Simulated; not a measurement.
Here is an unrelaxed guess for HClF2.

```cif
data_structure
_symmetry_space_group_name_H-M 'P4/mmm'
_symmetry_Int_Tables_number 123
_cell_length_a 3.4364
_cell_length_b 3.4364
_cell_length_c 4.8442
_cell_angle_alpha 90.000
_cell_angle_beta 90.000
_cell_angle_gamma 90.000
_cell_volume 57.21
loop_
_atom_site_label
_atom_site_type_symbol
_atom_site_symmetry_multiplicity
_atom_site_Wyckoff_symbol
_atom_site_fract_x
_atom_site_fract_y
_atom_site_fract_z
_atom_site_occupancy
H1 H 1 d 0.50000 0.50000 0.50000 1
Cl1 Cl 1 a 0.00000 0.00000 0.00000 1
F1 F 1 b 0.00000 0.00000 0.50000 1
F2 F 1 c 0.50000 0.50000 0.00000 1
```

Theory: DFT PBE+D3(BJ), scalar-relativistic, plane waves, PAW. Settings: cutoff 420 eV, Γ-centred mesh 6×6×4 on the computed 4-atom cell, Gaussian smearing of 0.10 eV; collinear spin from starting moments 0.0 0.0 1.0 1.0 μB.

The zero of energy is the elements' standard structures at the same level (Cl₂, F₂, H₂ as molecules); no fitted shifts are applied.

Question: How far from equilibrium is it?

Answer: The pressure is -4.5 GPa (the mean over three directions, positive in compression), the largest force is 0.00 eV/Å (symmetry fixes the atoms), and the energy is +0.54 eV/atom against the elements. The shortest distance is 2.42 Å.

Question: Is it a good guess?

Answer: A rough one: relaxing gains about 0.44 eV/atom (the start's value is from the coarse mesh, so the gain is rough) in 41 ionic steps and ends at +0.09 eV/atom on the finer mesh. The symmetry stays P4/mmm (No. 123). The volume per atom grows by 46.0 %, from 14.3 to 20.9 Å³. The shortest distance goes from 2.42 Å (Cl–F and H–F) to 1.75 Å (Cl–F and H–F). The ratio c/a of the conventional cell changes by a factor of 0.51. Conventional cell: a = 4.889 Å, c = 3.495 Å. Around H lie 2 F at 1.75 Å (long contacts); Cl is surrounded by 2 F at 1.75 Å; F on its first site has 2 Cl at 1.75 Å; 1 more site not described.

The last run used a 10×10×14 mesh (in the run's order of axes) for its 4-atom cell and Gaussian smearing of 0.10 eV. The cell is a metal run without spin; a magnetic state may lie lower. With hydrogen, zero-point motion can shift formation energies by some tens of meV/atom. The relaxation can't lower the symmetry of the start, and the grade says only how near the guess is to its own end. A structure relaxed within its symmetry needn't be a true minimum. Another cell of HClF2 relaxed alike, in P6/mmm, lies 0.86 eV/atom lower, so this cell isn't the stable form at this level.

Wall time of the runs with 4 atoms in the input, where recorded: PBE+D3(BJ) single point, 4.8 s; PBE+D3(BJ) cell relaxation (5 runs), 7.3 s to 2 min each. They ran on one thread of Arm Neoverse V2. Launch command: `dft run input.yaml --threads 1 --pin off --max-ram 2560MiB --backend cpu --events-out ev --progress --plain --runs-dir out`. This isn't a like-for-like benchmark. The hosts were shared, and the program was a development build.
